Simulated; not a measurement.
Base run

Input (lattice in Å, positions in fractions of it)
```yaml
crystal:
  lattice:
    - [0, 2.437, 2.437]
    - [2.437, 0, 2.437]
    - [2.437, 2.437, 0]
  atoms:
    - { symbol: Ho, position: [-0.0041034058, 0.0041034058, 0.0041034058] }
    - { symbol: "N", position: [0.5, 0.5, 0.5] }
kpoints:
  mp_grid: { grid: [8, 8, 8] }
hamiltonian:
  xc: pbe
  pseudopotentials:
    kind: all_electron
    nuclear_model: point
    lapw: { basis_error: "0.25 meV" }
scf:
  occupations: { method: fermi_dirac, width: 0.1 }
  convergence: { dr2_threshold: "1e-9 eV" }
  max_iter: 300
output:
  forces: true
  stress: true
```

All numbers below come from PBE, all-electron LAPW, point nucleus.

It gives a pressure of -2.43 GPa and an rms force of 0.053 eV/Å.

(1) What changes with a first-order correction from the scalar-relativistic equation to Dirac's equation for the inner shells Ho 4p, Ho 4d and those below them?

## Answers

(1) The pressure goes up by 0.03 GPa, the forces move by 0.0 meV/Å (rms).

The k-mesh is modest, so these values aren't fully converged in k. The open f shell is treated without spin here, so this is a model state and not the ground state.
